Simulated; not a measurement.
# Computed properties of MoC

```xyz
2
Lattice="0.0000 2.1839 2.1839 2.1839 0.0000 2.1839 2.1839 2.1839 0.0000" Properties=species:S:1:pos:R:3 pbc="T T T"
Mo    0.0000    0.0000    0.0000
C     2.1839    2.1839    2.1839
```

Atoms are numbered in the order listed.

The structure comes from a relaxation in the same program, started in the rocksalt type, and has space group Fm-3m. Whether it is a known phase or the ground state wasn't checked.

All numbers are computed: DFT, PBE, all-electron LAPW, scalar-relativistic; DFT, PBE, PAW with the program's default frozen-core files, scalar-relativistic.

For LAPW: a Γ-centred 16×16×16 k mesh, Fermi–Dirac smearing of 0.08 eV, basis error target 0.25 meV/atom, no spin polarisation. PAW takes a cutoff of 420 eV at this cell. The runs share mesh, smearing and spin set-up. Values come from LAPW unless marked.

```yaml
Band_gap: "none: bands cross the Fermi level, a metal"
Density_of_states_at_the_Fermi_level_0.2_eV_bin: 1.37 states/eV per cell
Volume_per_atom: 10.42 Å³
Pressure_at_this_cell: -0.07 GPa
```

Give the computed value. Bader charges (from the PAW run).

Mo1 +1.46, C2 -1.46 e.

Predict this quantity. Löwdin charges (with 0.05 e of the cell spilling out of the atomic basis, so their sizes and signs hang on that basis).

Mo1 0.69, C2 -0.64 e.

Run times: of two timed runs behind this (inputs of 2 atoms), the shorter took 15 s of wall time and the longer 43 s, on one thread (processor not recorded). The program was a development build.
